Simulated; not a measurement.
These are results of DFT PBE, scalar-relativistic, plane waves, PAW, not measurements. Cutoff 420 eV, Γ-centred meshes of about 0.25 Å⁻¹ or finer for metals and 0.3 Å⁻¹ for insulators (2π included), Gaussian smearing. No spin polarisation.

Temperature and zero-point effects are left out.

Two relaxed structures of Al3BN2:

1.

```xyz
12
Lattice="2.8679 0.0000 0.0000 -1.4340 2.4837 0.0000 0.0000 0.0000 15.7410" Properties=species:S:1:pos:R:3 pbc="T T T"
Al    0.0000    1.6558    5.5079
Al    1.4340    0.8279   10.2331
Al    0.0000    0.0000    7.8705
Al    0.0000    1.6558    2.3626
Al    1.4340    0.8279   13.3784
Al    0.0000    0.0000    0.0000
B     0.0000    0.0000    3.9352
B     0.0000    0.0000   11.8057
N     1.4340    0.8279    6.6965
N     0.0000    1.6558    9.0445
N     1.4340    0.8279    1.1740
N     0.0000    1.6558   14.5670
```

2.

```xyz
12
Lattice="5.0200 -2.9082 0.0000 5.0200 2.9082 0.0000 0.0000 0.0000 4.8418" Properties=species:S:1:pos:R:3 pbc="T T T"
Al    5.0200   -1.6056    2.8708
Al    5.0200    1.6056    0.4499
Al    6.8327    0.9962    2.9632
Al    6.8327   -0.9962    0.5423
Al    3.2073   -0.9962    0.5423
Al    3.2073    0.9962    2.9632
B     5.0200   -2.1017    0.2148
B     5.0200    2.1017    2.6357
N     6.7170    0.8485    0.0332
N     6.7170   -0.8485    2.4541
N     3.3230   -0.8485    2.4541
N     3.3230    0.8485    0.0332
```

Question: Which form is favoured at zero pressure, and by what margin per atom?

Answer: Cell 1 is lower, by 100 meV/atom. Cell 1 has space group P6_3/mmc (No. 194), 9.3 Å³/atom and no gap on its mesh; cell 2 has space group Cmc2_1 (No. 36), 11.8 Å³/atom and no gap. Counting B or N atoms around Al (for each partner element, those within 1.25 times its shortest distance or 1.15 times the sum of covalent radii, where it is the nearest in units of that sum or under 1.3), cell 1 has Al 6 and cell 2 has Al 4. The denser one is the lower, and pressure would at first widen the difference. Both come from trial cells of a structure search, whose lowest cell (I-4m2, 11.9 Å³/atom) lies 45 meV/atom below the lower of the two.

The zero gap of Cmc2_1 may come from the functional, which often closes small gaps, or the cell may be a true semimetal. A magnetic state wasn't ruled out in cells without spin, among them P6_3/mmc. Trial moments fell under 0.15 μB along the way in Cmc2_1; another start might hold them. Cells relaxed within their symmetry can be saddle points. Some types were kept out of the candidates beforehand, so the set may lack a known form.

Wall times, where recorded: PBE single point (4 runs, 12 atoms), 14 to 55 s each; PBE cell relaxation (3 runs, 6 to 12 atoms), 78 s to 4 min each. They ran on one thread of Intel Xeon at 2.5 GHz (Skylake/Cascade Lake). Launch command: `dft run input.yaml --threads 1 --pin off --max-ram 2560MiB --backend cpu --events-out ev --progress --plain --runs-dir out`. This isn't a like-for-like benchmark. The hosts were shared with other jobs. The program was a development build.
